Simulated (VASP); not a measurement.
PbS2: single point with PBE

PbS2:

```
Pb S
1.0
     1.91562    1.10599    5.40567
    -1.91562    1.10599    5.40567
     0.00000   -2.21197    5.40567
Pb S
1 2
Direct
  0.99876 0.99876 0.99876
  0.43780 0.43780 0.43780
  0.23010 0.23010 0.23010
```

The cell was built by a generator and needn't be a form met in nature.

```yaml
Program: VASP 6.6.1
Task: single point
Functional: PBE
Potentials_or_basis: VASP PAW PBE potentials, release 64 (Pb_d, S)
Cutoff: 520 eV
k_mesh: 8 × 8 × 8
Occupations: fermi-dirac, width 0.02 eV
Spin: no spin polarisation
```

```yaml
Pressure: 2.4 GPa
Largest_force: 0.226 eV/Å
Band_gap_on_the_k_mesh: none (metal or under the smearing width)
```

Forces on the atoms (eV/Å):
```
Pb   0.000  0.000  0.017
S    0.000  0.000  0.209
S    0.000  0.000 -0.226
```

Stress tensor (GPa, compression positive):
```
2.65 0.00 0.00
0.00 2.65 0.00
0.00 0.00 1.98
```

Levels at points of the mesh, in eV from the Fermi level:
```csv
k point,band 11,band 12,band 13,band 14,band 15,band 16
"(0.00, 0.00, 0.00)",-1.23,-1.06,-1.06,-0.69,4.56,4.67
"(0.50, 0.00, 0.00)",-2.14,-2.05,-2.02,0.30,2.28,4.63
"(0.50, 0.50, 0.00)",-2.97,-1.96,-0.41,0.77,3.39,4.18
"(0.50, 0.50, 0.50)",-1.84,-0.44,-0.44,1.02,3.64,4.32
```

It took 3.7 min on 1 thread of Intel(R) Xeon(R) Platinum 8259CL CPU @ 2.50GHz (Skylake/Cascade Lake) (shared host), peak memory 0.36 GiB.

The run has no spin-orbit coupling, so splittings on Pb are missing.
